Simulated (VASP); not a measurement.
# AgBr: how does this run end? (ionisation energy of a molecule)

AgBr, molecule in box, 2 atoms in the cell. LDA; PAW potentials Br, Ag (LDA set).

INCAR.step1:
```
SYSTEM = AgBr
PREC = Accurate ; ENCUT = 320
EDIFF = 1E-6 ; ISMEAR = 0
SIGMA = 0.01 ; LREAL = .False.
LASPH = .True. ; ALGO = Normal
NELM = 120 ; LWAVE = .False.
LCHARG = .False. ; GGA = CA
ISYM = 0 ; IDIPOL = 4
DIPOL = 0.5 0.5 0.5 ; LDIPOL = .True.
```

INCAR.step2, as INCAR.step1 but for:
```
- NELM = 120
+ NELM = 200
+ ISPIN = 2
+ MAGMOM = 0.50 0.50
+ NUPDOWN = 1
+ NELECT = 19.0
```

KPOINTS:
```
Automatic mesh
0
Gamma
  1 1 1
  0 0 0
```

POSCAR:
```
AgBr
1.0
   11.9900000000      0.0000000000      0.0000000000
    0.0000000000     11.9900000000      0.0000000000
    0.0000000000      0.0000000000     11.9900000000
Br Ag
1 1
Direct
    0.5831728754      0.4705085485      0.5419577179
    0.4168271246      0.5294914515      0.4580422821
```

Commands (each step's output is kept before the next begins):
```
cat potpaw_LDA.64/Br/POTCAR potpaw_LDA.64/Ag/POTCAR > POTCAR
cp INCAR.step1 INCAR
mpirun -np 4 vasp_gam > vasp.out
rm WAVECAR CHG
cp INCAR.step2 INCAR
mpirun -np 4 vasp_gam > vasp.out
```

## Answer

The run ends normally, but its results are wrong: vertical ionisation energy -1.671 in place of 9.914 eV.

Cause: electron added where one should be taken. NELECT counts the electrons, so a cation has one fewer than the neutral molecule.

Changes that mend it:
```
(step 2)
- NELECT = 19.0
+ NELECT = 17.0
```

The working inputs serve as the yardstick here. Their own meshes and cutoffs needn't be converged.

Run times: 3 timed runs behind this (inputs of 2 atoms) needed 18 s to 13 min of wall time each, on 4 MPI ranks of Intel Xeon 6975P-C (Granite Rapids). Among them: LDA relaxation, 13 min. The hosts were shared, so the times are rough.
